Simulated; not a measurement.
Input

```yaml
crystal:
  lattice:
    - [14.0, 0.0, 0.0]
    - [0.0, 14.4, 0.0]
    - [0.0, 0.0, 14.8]
  atoms:
    - { symbol: Ni, position: [0.5, 0.5, 0.5], spin: 4.0 }
  symmetry: { detect: false, time_reversal: true }
hamiltonian:
  xc: lda
  pseudopotentials:
    kind: paw
    paw:
      Ni: "pseudopotentials/Ni.paw"
basis:
  ecutwfc: 420
  fft_grid_basis: typed
kpoints:
  mp_grid: { grid: [1, 1, 1], shift: [0, 0, 0] }
magnetization:
  spin_polarized: true
scf:
  occupations: { method: fermi_dirac, width: 0.01 }
```

Terminal output

```
Warning: the record states the generating functional pbe (its physics header spells it `PBE`), which answers neither for hamiltonian.xc's functional nor for the lda family's — results may be inconsistent (PPs are generated against a specific XC)
Warning: where an SCF of this run starts from atoms to list the orders of its open shells, Ni (site 0, from 0) starts with 2.00 μB on its 3d shell, in the place of the 4.00 μB that the deck gives it: its open shells can hold no more by Hund's first rule. To start from spheres of the given moment, type scf.initial_density.shell_occupations: []
Engine: dft, aarch64-unknown-linux-gnu
Pseudopotentials: kind: paw
Pseudopotential: Ni, paw, valence charge 18, recommended cutoff 420 eV (normal) 
Functional definition: SPW92
  exchange = slater_x
  correlation = pw_c
Crystal: 1 atoms, lattice volume = 2983.680 Å³
Basis set: ecut = 420 eV, 58327 PW (Γ)
Bands: 15, of which v1, the nominal top of the filled ones, is band 9 counted from 1 (8 counted from 0)
Symmetry: 1 space group operations
k-points: 1
Non-local potential: Ni, projectors of the file, l = 0: 3, l = 1: 2, l = 2: 3, l = 3: 1
PAW form: soft (Blöchl's): semilocal exchange-correlation on the pseudo side does not see the compensation charge
PAW frozen core: Ni, regenerated for the run's functional, and the local potential with it (the file was generated under x = pbe(κ = 0.804, μ = 0.2195149727645171), c = pbe(β = 0.06672455060314922))
PAW one-centre angular grid: Ni, 590 points (default); XC on 64 Gauss nodes
Initial density: superposition of atomic densities (neutral atoms: chi_scale 0, normalization atom)
Starting moments: Σ|m| = 4 μB on 1 of 1 site
Initial wavefunctions: pseudopotential atomic-orbital guess
Functional: x = slater, c = lda
SCF iter   1: F=—  HF=-5766.052683 eV  |F-HF|=—  |Δ(HF+E_count)|=         —  Δρ=1.29e-2 (↑7.31e-4 ↓1.29e-2)  dr2=4.15e0  dr2_m=1.02e0  M=2.000 μB ∫|m|=2.004 μB  β_m=0.30  ethr=3.10e-3  ⟨swp⟩=12.0  Hψ=252  notcnv=0
Mixer restart at iter 1: flushing history
spin=Collinear: Resta preconditioning applied to the charge; magnetization (m = ρ↑ − ρ↓) channel mixes plain (no charge-response kernel on spin).
SCF iter   2: F=—  HF=-5767.362494 eV  |F-HF|=—  |Δ(HF+E_count)|=    1.31e0  Δρ=4.94e-3 (↑4.94e-3 ↓3.93e-3)  dr2=1.26e0  dr2_m=7.17e-3  M=2.000 μB ∫|m|=2.007 μB  β_m=0.26  ethr=3.10e-3  ⟨swp⟩=4.5  Hψ=93  notcnv=0  defer=2
SCF iter   3: F=—  HF=-5766.696923 eV  |F-HF|=—  |Δ(HF+E_count)|=   6.66e-1  Δρ=4.64e-3 (↑1.50e-3 ↓4.64e-3)  dr2=2.98e-1  dr2_m=2.55e-1  M=2.000 μB ∫|m|=2.005 μB  β_m=0.21  ethr=3.10e-3  ⟨swp⟩=2.5  Hψ=59  notcnv=0
SCF iter   4: F=—  HF=-5766.975239 eV  |F-HF|=—  |Δ(HF+E_count)|=   2.78e-1  Δρ=2.24e-3 (↑2.01e-3 ↓2.24e-3)  dr2=1.58e-2  dr2_m=1.21e-1  M=2.000 μB ∫|m|=2.005 μB  β_m=0.37  ethr=1.66e-3  ⟨swp⟩=3.0  Hψ=70  notcnv=0  defer=2
SCF iter   5: F=—  HF=-5767.205366 eV  |F-HF|=—  |Δ(HF+E_count)|=   2.30e-1  Δρ=1.76e-3 (↑1.76e-3 ↓7.73e-4)  dr2=1.46e-2  dr2_m=4.29e-2  M=2.000 μB ∫|m|=2.004 μB  β_m=0.88  ethr=8.80e-5  ⟨swp⟩=5.0  Hψ=96  notcnv=0  defer=2
SCF iter   6: F=—  HF=-5767.250008 eV  |F-HF|=—  |Δ(HF+E_count)|=   4.46e-2  Δρ=2.03e-3 (↑6.46e-4 ↓2.03e-3)  dr2=1.19e-1  dr2_m=1.52e-2  M=2.000 μB ∫|m|=2.010 μB  β_m=0.94  ethr=8.12e-5  ⟨swp⟩=5.0  Hψ=99  notcnv=0  defer=2
...
SCF iter   7: F=—  HF=-5767.302806 eV  |F-HF|=—  |Δ(HF+E_count)|=   3.12e-5  Δρ=1.14e-5 (↑7.62e-6 ↓1.14e-5)  dr2=1.67e-6  dr2_m=1.91e-6  M=2.000 μB ∫|m|=2.039 μB  β_m=0.70  ethr=2.08e-8  ⟨swp⟩=2.5  Hψ=55  notcnv=0
SCF iter   8: F=—  HF=-5767.302809 eV  |F-HF|=—  |Δ(HF+E_count)|=   2.93e-6  Δρ=3.59e-6 (↑1.07e-6 ↓3.59e-6)  dr2=2.36e-7  dr2_m=1.30e-7  M=2.000 μB ∫|m|=2.039 μB  β_m=0.69  ethr=9.26e-9  ⟨swp⟩=2.5  Hψ=54  notcnv=0
SCF iter   9: F=—  HF=-5767.302809 eV  |F-HF|=—  |Δ(HF+E_count)|=   8.01e-8  Δρ=2.52e-6 (↑4.51e-7 ↓2.52e-6)  dr2=8.12e-8  dr2_m=5.67e-8  M=2.000 μB ∫|m|=2.039 μB  β_m=0.84  ethr=1.31e-9  ⟨swp⟩=3.0  Hψ=56  notcnv=0
SCF iter  10: F=—  HF=-5767.302809 eV  |F-HF|=—  |Δ(HF+E_count)|=   1.35e-7  Δρ=1.50e-6 (↑4.37e-7 ↓1.50e-6)  dr2=6.54e-8  dr2_m=1.94e-8  M=2.000 μB ∫|m|=2.039 μB  β_m=0.92  ethr=4.51e-10  ⟨swp⟩=2.0  Hψ=46  notcnv=0
SCF iter  11: F=—  HF=-5767.302809 eV  |F-HF|=—  |Δ(HF+E_count)|=   5.72e-8  Δρ=1.72e-6 (↑2.18e-7 ↓1.72e-6)  dr2=7.39e-8  dr2_m=1.94e-8  M=2.000 μB ∫|m|=2.039 μB  β_m=0.96  ethr=3.63e-10  ⟨swp⟩=3.0  Hψ=56  notcnv=0
SCF iter  12: F=—  HF=-5767.302809 eV  |F-HF|=—  |Δ(HF+E_count)|=   7.67e-8  Δρ=1.47e-6 (↑7.29e-7 ↓1.47e-6)  dr2=9.44e-8  dr2_m=6.71e-9  M=2.000 μB ∫|m|=2.039 μB  β_m=0.85  ethr=3.63e-10  ⟨swp⟩=2.5  Hψ=55  notcnv=0
SCF iter  13: F=—  HF=-5767.302809 eV  |F-HF|=—  |Δ(HF+E_count)|=   1.20e-8  Δρ=1.43e-6 (↑4.06e-7 ↓1.43e-6)  dr2=5.74e-8  dr2_m=8.71e-9  M=2.000 μB ∫|m|=2.039 μB  β_m=0.91  ethr=3.63e-10  ⟨swp⟩=2.0  Hψ=39  notcnv=0
SCF iter  14: F=-5767.302809 eV  HF=-5767.302809 eV  |F-HF|=2.46e-8  |Δ(HF+E_count)|=  6.50e-10  Δρ=2.37e-6 (↑5.96e-8 ↓2.37e-6)  dr2=4.53e-8  dr2_m=3.86e-8  M=2.000 μB ∫|m|=2.039 μB  ethr=3.19e-10  ⟨swp⟩=1.0  Hψ=82  notcnv=0
SCF 2 converged in 14 iterations: F = -5767.302809 eV  dr2 = 4.53e-8
iteration 14: the least curvature of the free energy that was read at this close is 0.004 (0.068 in the run's own bands): near zero (its residual is 0.002), and the free energy falls along no way that was tried (none was if the reading's last walks met no value under 0.05)
The result is that of the SCF that stage 1 started: 0.00055 eV lower in free energy than the state whose close was followed first; 28 iterations were spent on what was left
at 1 of the mixer's solves, all of them in the SCFs whose states led to this one, it left a direction of its history that read negative out of its fit and stepped the other way along it
smearing (spin ↓): bands 7 to 8 share 1.000 electrons (bands counted from 0; each is filled to between 0.4820 and 0.5176 of a full level; at each k-point the levels lie within 1.4e-3 eV, against a smearing width of 0.0100 eV). The entropy term TS of this state is 0.0139 eV
SCF converged after 14 iterations
Magnetization: 2.0000 μB (10.0000 up, 8.0000 down)
Absolute magnetization: 2.0393 μB (∫|ρ↑−ρ↓|, with the PAW one-centre terms)
Spin contamination: 0.0004 ħ² per cell (⟨S²⟩ above its minimum at these occupations)
Per-site moments (μB) at R_I (Å): [(1.9999810045146063, 5.775)]
Free energy (F): -5767.302809 eV
Harris-Foulkes:  -5767.302809 eV  (|F-HF|=2.46e-8)
Internal energy: -5767.288927 eV  (E = F + TS)
E sigma→0 (E₀):  -5767.295868 eV
Entropy (-TS):   -0.013882 eV (-13.882 meV/atom)
Fermi energy:    -4.171462 eV
--- Per-component energies (eV) ---
  E_band       = -657.222683
  E_kinetic    = 282.573824
  E_local      = -8242.613402  (includes V_loc(G=0)·N_el)
  E_nonlocal   = 658.574935
  E_hartree    = 3648.967367
  E_xc         = -76.979763
  E_vxc        = -99.579861  (∫ρ·V_xc dr)
  E_paw        = -1578.857932  (= ΣΔE_a)
  E_vpaw       = -554.098685  (= ΣTr[D̂ρ^β])
  E_aug_tail   = 0.000442  (compensation charges beyond the density's cutoff)
  E_ewald      = -459.388518
  E_core_change = 0.434120  (= ΣΔE_core)
  E_smearing   = -0.013882  (= −TS)
  E_closure    = -0.000000  (closes the sum)
  Σ components = -5767.302809   (vs F -5767.302809, Δ=0.00e0)
--- Band table (eV) ---
  k-point 0 ↑: bands = ["-105.9073", "-66.7907", "-66.7906", "-66.7663", "-5.6393", "-5.6186", "-5.1639", "-5.1638", "-5.1470", "-5.0273", "-0.9973", "-0.9514", "-0.9505", "-0.0495", "0.6335"]
  k-point 0 ↓: bands = ["-104.8313", "-65.7281", "-65.7131", "-65.7130", "-4.3506", "-4.3506", "-4.3497", "-4.1722", "-4.1707", "-4.0921", "-0.4302", "-0.4277", "-0.3916", "-0.0163", "0.6475"]
```

Command:

```sh
dft run input.yaml --threads 4 --pin off --max-ram 8192MiB --backend cpu --events-out ev --progress --plain --runs-dir out
```

On 4 threads of Arm Neoverse V1 (shared host) this took about 33 s of wall time and 120 s of CPU time, with 1.5 GiB at the peak.
